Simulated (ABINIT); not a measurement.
# CrB (Fm-3m) in ABINIT: reference runs

Reference runs on CrB: the cell as given.

Program: ABINIT 10.8.3 (patched build). These are calculated values, not measurements. Logs are shortened: lines on timing, memory, paths and dates and some standing lists are left out, and cuts for length are marked. The log counts tension as positive stress, the text compression.

### 1 The crystal as given

It takes space group Fm-3m (No. 225, cubic). Conventional cell: a = 4.159 Å, b = 4.159 Å, c = 4.159 Å, α = 90.00°, β = 90.00°, γ = 90.00°. Cr (site symmetry m-3m) has 6 B at 2.08 Å as nearest neighbours. B (site symmetry m-3m) is surrounded by 6 Cr at 2.08 Å.

The cell was built by a generator and needn't be a form met in nature.

### 2 Single point, PBE, collinear spin, ferromagnetic start

Input file run.abi:

```
pp_dirpath "./"
pseudos "Cr.GGA_PBE-JTH.xml, B.GGA_PBE-JTH.xml"

acell 5.557895542 5.557895542 5.557895542
rprim
     0.0000000000     0.7071067812     0.7071067812
     0.7071067812     0.0000000000     0.7071067812
     0.7071067812     0.7071067812     0.0000000000
ntypat 2
znucl 24 5
natom 2
typat 1 2
xcart
     3.9300256269     3.9300256269     3.9300256269
     0.0000000000     0.0000000000     0.0000000000

ecut 625.861884 eV
pawecutdg 45.0
pawxcdev 0

kptopt 1
ngkpt 11 11 11
nshiftk 1
shiftk 0.0 0.0 0.0

ixc 11

nband 14
occopt 3
tsmear 0.05 eV

nsppol 2
spinat
     0.0000000000     0.0000000000     3.0000000000
     0.0000000000     0.0000000000     0.0000000000

nstep 100
tolvrs 1.0e-9

iomode 3
prtwf 0
prtden 0
prteig 0
prtebands 0
```

Potentials or basis: JTH PAW PBE v2.0.

Command:

```
$ abinit run.abi > log 2>&1
```

run.abo:

```text
.Version 10.8.3 of ABINIT
 Symmetries : space group Fm -3 m (#225); Bravais cF (face-center cubic)
================================================================================
 Values of the parameters that define the memory need of the present run
     intxc =       0    ionmov =       0      iscf =      17    lmnmax =      18
     lnmax =       6     mgfft =      24  mpssoang =       3    mqgrid =    3001
     natom =       2  nloc_mem =       2    nspden =       2   nspinor =       1
    nsppol =       2      nsym =      48    n1xccc =       1    ntypat =       2
    occopt =       3   xclevel =       2
       mpw =         652          nfft =       13824          nkpt =          56
 PAW method is used; the additional fine FFT grid is defined by:
   mgfftf=        36    nfftf =     46656
================================================================================
================================================================================

--------------------------------------------------------------------------------
------------- Echo of variables that govern the present computation ------------
--------------------------------------------------------------------------------
 -outvars: echo values of preprocessed input variables --------
            acell      5.5578955420E+00  5.5578955420E+00  5.5578955420E+00 Bohr
              amu      5.19961000E+01  1.08110000E+01
             ecut      2.30000000E+01 Hartree
                       outvar_i_n : Printing only first  50 k-points.
              ixc          11
                       outvar_i_n : Printing only first  50 k-points.
         kptrlatt       11    0    0      0   11    0      0    0   11
          kptrlen      6.11368510E+01
            natom           2
            nband          14
            ngfft          24      24      24
          ngfftdg          36      36      36
             nkpt          56
           nspden           2
           nsppol           2
            nstep         100
             nsym          48
           ntypat           2
                       prtocc : prtvol=0, do not print more k-points.
                       1.000000  1.000000  1.000000  1.000000  1.000000  1.000000
                       1.000000  1.000000  1.000000  0.000000  0.000000  0.000000
                       0.000000  0.000000
                       1.000000  1.000000  1.000000  1.000000  1.000000  1.000000
                       1.000000  1.000000  1.000000  0.000000  0.000000  0.000000
                       0.000000  0.000000
                       1.000000  1.000000  1.000000  1.000000  1.000000  1.000000
                       1.000000  1.000000  1.000000  0.000000  0.000000  0.000000
                       0.000000  0.000000
                       1.000000  1.000000  1.000000  1.000000  1.000000  1.000000
                       1.000000  1.000000  1.000000  0.000000  0.000000  0.000000
                       0.000000  0.000000
                       1.000000  1.000000  1.000000  1.000000  1.000000  1.000000
                       1.000000  1.000000  1.000000  0.000000  0.000000  0.000000
                       0.000000  0.000000
                       1.000000  1.000000  1.000000  1.000000  1.000000  1.000000
                       1.000000  1.000000  1.000000  0.000000  0.000000  0.000000
[... 118 lines left out ...]
                       1.000000  1.000000  1.000000  1.000000  1.000000  1.000000
                       1.000000  1.000000  0.000000  0.000000  0.000000  0.000000
                       0.000000  0.000000
                       1.000000  1.000000  1.000000  1.000000  1.000000  1.000000
                       1.000000  1.000000  0.000000  0.000000  0.000000  0.000000
                       0.000000  0.000000
                       1.000000  1.000000  1.000000  1.000000  1.000000  1.000000
                       1.000000  1.000000  0.000000  0.000000  0.000000  0.000000
                       0.000000  0.000000
                       1.000000  1.000000  1.000000  1.000000  1.000000  1.000000
                       1.000000  1.000000  0.000000  0.000000  0.000000  0.000000
                       0.000000  0.000000
                       1.000000  1.000000  1.000000  1.000000  1.000000  1.000000
                       1.000000  1.000000  0.000000  0.000000  0.000000  0.000000
                       0.000000  0.000000
                       prtocc : prtvol=0, do not print more k-points.
           occopt           3
        pawecutdg      4.50000000E+01 Hartree
         pawxcdev           0
           prtden           0
        prtebands           0
           prteig           0
            prtwf           0
            rprim      0.0000000000E+00  7.0710678120E-01  7.0710678120E-01
                       7.0710678120E-01  0.0000000000E+00  7.0710678120E-01
                       7.0710678120E-01  7.0710678120E-01  0.0000000000E+00
          spgroup         225
           spinat      0.0000000000E+00  0.0000000000E+00  3.0000000000E+00
                       0.0000000000E+00  0.0000000000E+00  0.0000000000E+00
           tolvrs      1.00000000E-09
           tsmear      1.83746611E-03 Hartree
            typat      1  2
           useylm           1
                       outvars : Printing only first  50 k-points.
           xangst      2.0796799986E+00  2.0796799986E+00  2.0796799986E+00
                      -2.6167366445E-11 -2.6167467460E-11 -2.6167366445E-11
            xcart      3.9300256269E+00  3.9300256269E+00  3.9300256269E+00
                      -4.9449156018E-11 -4.9449346908E-11 -4.9449156018E-11
             xred      4.9999999999E-01  4.9999999999E-01  4.9999999999E-01
                      -6.2912244858E-12 -6.2911759136E-12 -6.2912244858E-12
            znucl       24.00000    5.00000

================================================================================

 chkinp: Checking input parameters for consistency.

================================================================================
== DATASET  1 ==================================================================

--- !DatasetInfo
iteration_state: {dtset: 1, }
dimensions: {natom: 2, nkpt: 56, mband: 14, nsppol: 2, nspinor: 1, nspden: 2, mpw: 652, }
cutoff_energies: {ecut:  23.0, pawecutdg:  45.0, }
[... 84 lines left out ...]

--- !ResultsGS
iteration_state: {dtset: 1, }
comment   : Summary of ground state results
lattice_vectors:
- [  0.0000000,   3.9300256,   3.9300256, ]
- [  3.9300256,   0.0000000,   3.9300256, ]
- [  3.9300256,   3.9300256,   0.0000000, ]
lattice_lengths: [   5.55790,    5.55790,    5.55790, ]
lattice_angles: [ 60.000,  60.000,  60.000, ] # degrees, (23, 13, 12)
lattice_volume:   1.2139929E+02
convergence: {deltae:  2.288E-12, res2:  1.941E-10, residm:  5.884E-04, diffor: null, }
etotal    :  -9.02855048E+01
entropy   :   0.00000000E+00
fermie    :   3.68761768E-01
cartesian_stress_tensor: # hartree/bohr^3
- [  2.34329489E-05,   0.00000000E+00,   0.00000000E+00, ]
- [  0.00000000E+00,   2.34329489E-05,   0.00000000E+00, ]
- [  0.00000000E+00,   0.00000000E+00,   2.34329489E-05, ]
pressure_GPa:  -6.8942E-01
xred      :
- [  5.0000E-01,   5.0000E-01,   5.0000E-01, Cr]
- [ -6.2912E-12,  -6.2912E-12,  -6.2912E-12,  B]
cartesian_forces: # hartree/bohr
- [ -0.00000000E+00,  -0.00000000E+00,  -0.00000000E+00, ]
- [ -0.00000000E+00,  -0.00000000E+00,  -0.00000000E+00, ]
force_length_stats: {min:   0.00000000E+00, max:   0.00000000E+00, mean:   0.00000000E+00, }
...

 Integrated electronic and magnetization densities in atomic spheres:
 ------------------------------------------------------------------------------------------------------------
 Radius=ratsph(iatom), smearing ratsm=  0.0000. Diff(up-dn)=approximate z local magnetic moment.
    Atom    Radius    up_density   dn_density  Total(up+dn)  Diff(up-dn)
    1 Cr   2.10818     6.129047     6.129045     12.258092     0.000002
    2  B   1.70617     0.929448     0.929448      1.858896    -0.000001
 ------------------------------------------------------------------------------------------------------------
  Sum:                 7.058495     7.058493     14.116988     0.000002
 Total magnetization (from the atomic spheres):                0.000002
 Total magnetization (exact up - dn):                          0.000002

================================================================================

 ----iterations are completed or convergence reached----

 Mean square residual over all n,k,spin=   13.913E-07; max=  58.838E-05
 reduced coordinates (array xred) for    2 atoms
       0.499999999994      0.499999999994      0.499999999994
      -0.000000000006     -0.000000000006     -0.000000000006
 rms dE/dt=  0.0000E+00; max dE/dt=  0.0000E+00; dE/dt below (all hartree)
    1       0.000000000000      0.000000000000      0.000000000000
    2       0.000000000000      0.000000000000      0.000000000000

 cartesian coordinates (angstrom) at end:
    1      2.07967999860938     2.07967999860938     2.07967999860938
    2     -0.00000000002617    -0.00000000002617    -0.00000000002617

 cartesian forces (hartree/bohr) at end:
    1     -0.00000000000000    -0.00000000000000    -0.00000000000000
    2     -0.00000000000000    -0.00000000000000    -0.00000000000000
 frms,max,avg= 0.0000000E+00 0.0000000E+00   0.000E+00  0.000E+00  0.000E+00 h/b

 cartesian forces (eV/Angstrom) at end:
    1     -0.00000000000000    -0.00000000000000    -0.00000000000000
    2     -0.00000000000000    -0.00000000000000    -0.00000000000000
 frms,max,avg= 0.0000000E+00 0.0000000E+00   0.000E+00  0.000E+00  0.000E+00 e/A
 length scales=  5.557895542000  5.557895542000  5.557895542000 bohr
              =  2.941111659410  2.941111659410  2.941111659410 angstroms
 Fermi (or HOMO) energy (hartree) =   0.36876   Average Vxc (hartree)=  -0.47361
 Magnetization (Bohr magneton)=  1.58876618E-06
 Total spin up =  8.50000079E+00   Total spin down =  8.49999921E+00
 Eigenvalues (hartree) for nkpt=  56  k points, SPIN UP:
 kpt#   1, nband= 14, wtk=  0.00075, kpt=  0.0000  0.0000  0.0000 (reduced coord)
  -2.27890   -1.22069   -1.22069   -1.22069   -0.07100    0.32161    0.32161    0.32161
   0.34980    0.34980    0.52541    0.52541    0.52541    0.91322
      occupation numbers for kpt#   1
   1.00000    1.00000    1.00000    1.00000    1.00000    1.00000    1.00000    1.00000
   0.99997    0.99997    0.00000    0.00000    0.00000    0.00000
 prteigrs : prtvol=0 or 1, do not print more k-points.

 Eigenvalues (hartree) for nkpt=  56  k points, SPIN DOWN:
 kpt#   1, nband= 14, wtk=  0.00075, kpt=  0.0000  0.0000  0.0000 (reduced coord)
  -2.27890   -1.22069   -1.22069   -1.22069   -0.07100    0.32161    0.32161    0.32161
   0.34980    0.34980    0.52541    0.52541    0.52541    0.91322
      occupation numbers for kpt#   1
   1.00000    1.00000    1.00000    1.00000    1.00000    1.00000    1.00000    1.00000
   0.99997    0.99997    0.00000    0.00000    0.00000    0.00000
 prteigrs : prtvol=0 or 1, do not print more k-points.

--- !EnergyTerms
iteration_state     : {dtset: 1, }
comment             : Components of total free energy in Hartree
kinetic             :  1.65198536924897E+01
hartree             :  1.93085184846569E+01
xc                  : -5.74887321224243E+00
Ewald energy        : -6.56124403138520E+01
psp_core            :  4.37024267273260E+00
local_psp           : -5.42629350716118E+01
PAW spherical_terms : -4.85945923957379E+00
internal            : -9.02850929874009E+01
'-kT*entropy'       : -4.06723826653207E-04
total_energy        : -9.02854997112275E+01
total_energy_eV     : -2.45679360505362E+03
...

--- !EnergyTermsDC
iteration_state     : {dtset: 1, }
comment             : '"Double-counting" decomposition of free energy'
band_energy         : -9.94461485193500E+00
Ewald energy        : -6.56124403138520E+01
psp_core            :  4.37024267273260E+00
xc_dc               : -1.76277340908973E+01
PAW spherical_terms : -1.47055153704466E+00
internal            : -9.02850981209963E+01
'-kT*entropy'       : -4.06723826653207E-04
total_energy_dc     : -9.02855048448229E+01
total_energy_dc_eV  : -2.45679374474587E+03
...

--- !EnergyTermsWithPAWCore
iteration_state     : {dtset: 1, }
comment             : 'Components of total free energy, including PAW core contributions'
Total energy        : -1.07573029700516E+03
Total energy DC     : -1.07573030213876E+03
Total energy (eV)   : -2.92721126083113E+04
Total energy DC (eV): -2.92721127480036E+04
...

 Cartesian components of stress tensor (hartree/bohr^3)
  sigma(1 1)=  2.34329489E-05  sigma(3 2)=  0.00000000E+00
  sigma(2 2)=  2.34329489E-05  sigma(3 1)=  0.00000000E+00
  sigma(3 3)=  2.34329489E-05  sigma(2 1)=  0.00000000E+00

-Cartesian components of stress tensor (GPa)         [Pressure= -6.8942E-01 GPa]
- sigma(1 1)=  6.89421160E-01  sigma(3 2)=  0.00000000E+00
- sigma(2 2)=  6.89421160E-01  sigma(3 1)=  0.00000000E+00
- sigma(3 3)=  6.89421160E-01  sigma(2 1)=  0.00000000E+00

== END DATASET(S) ==============================================================
================================================================================

 -outvars: echo values of variables after computation  --------
            acell      5.5578955420E+00  5.5578955420E+00  5.5578955420E+00 Bohr
           etotal     -9.0285504845E+01
            fcart     -0.0000000000E+00 -0.0000000000E+00 -0.0000000000E+00
                      -0.0000000000E+00 -0.0000000000E+00 -0.0000000000E+00
            rprim      0.0000000000E+00  7.0710678120E-01  7.0710678120E-01
                       7.0710678120E-01  0.0000000000E+00  7.0710678120E-01
                       7.0710678120E-01  7.0710678120E-01  0.0000000000E+00
           strten      2.3432948935E-05  2.3432948935E-05  2.3432948935E-05
                       0.0000000000E+00  0.0000000000E+00  0.0000000000E+00
           xangst      2.0796799986E+00  2.0796799986E+00  2.0796799986E+00
                      -2.6167366445E-11 -2.6167467460E-11 -2.6167366445E-11
             xred      4.9999999999E-01  4.9999999999E-01  4.9999999999E-01
                      -6.2912244858E-12 -6.2911759136E-12 -6.2912244858E-12
 Calculation completed.
```

Run time: 53 s. Hardware: 1 thread of Arm Neoverse V2, shared host; peak memory 0.13 GiB.

What came out:

* Free energy: -2456.7937 eV
* Pressure: -0.7 GPa
* Band gap on the k mesh: none (metal or under the smearing width)
* Net moment: 0.00 μB per cell
* Valence electrons inside the program's atomic spheres: Cr 12.26; B 1.86

Levels at points of the mesh, in eV from the Fermi level:
Spin up:
| k point | band 6 | band 7 | band 8 | band 9 | band 10 | band 11 |
| --- | --- | --- | --- | --- | --- | --- |
| (0.00, 0.00, 0.00) | -1.28 | -1.28 | -1.28 | -0.52 | -0.52 | 4.26 |
Spin down:
```csv
k point,band 5,band 6,band 7,band 8,band 9,band 10,band 11,band 12
"(0.00, 0.00, 0.00)",-11.97,-1.28,-1.28,-1.28,-0.52,-0.52,4.26,4.26
```

Caveat: the starting moments collapsed, and a magnetic state may lie lower.
